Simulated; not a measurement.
What DFT gives for RhO₂

```
Rh O
1.0
     4.52103    0.00000    0.00000
     0.00000    4.52103    0.00000
     0.00000    0.00000    2.99827
Rh O
2 4
Direct
  0.00000 0.00000 0.00000
  0.50000 0.50000 0.50000
  0.30356 0.30356 0.00000
  0.19644 0.80356 0.50000
  0.69644 0.69644 0.00000
  0.80356 0.19644 0.50000
```

Method: r2SCAN, spin-orbit coupling; PAW, plane waves to 500 eV, 5×5×8 Γ-centred mesh, gaussian occupations (width 0.1953 eV), atoms fixed. The cell carries a charge of -2 e on a uniform background.

The state carries no moments; the state need not be the lowest.

Question: Which atom feels the largest force, and which way?

Answer: The largest is on O4 (and as large on other atoms): 0.10 eV/Å, components (0.07, -0.07, 0.00). It makes 0° with the line to a nearest neighbour, Rh2 at 1.94 Å, pointing towards it.

Question: How is the charge shared?

Answer: Bader charges in e: Rh +1.25, O -1.13. In the mean Rh gives up most and O takes most.

Question: Metal or insulator?

Answer: Counting bands on this mesh leaves a gap of 0.12 eV, but it is narrow, so a finer mesh and a narrower smearing would have to settle it.

Origin: a known structure type with other elements, at an estimated volume, so it need not be a known compound. Caveats: charged cell with a uniform background; wide smearing; the gap is not wide against the smearing.

Run time: the run behind this (6 atoms in its input) took 2.4 min of wall time on 2 threads (processor not recorded). The program was a development build.
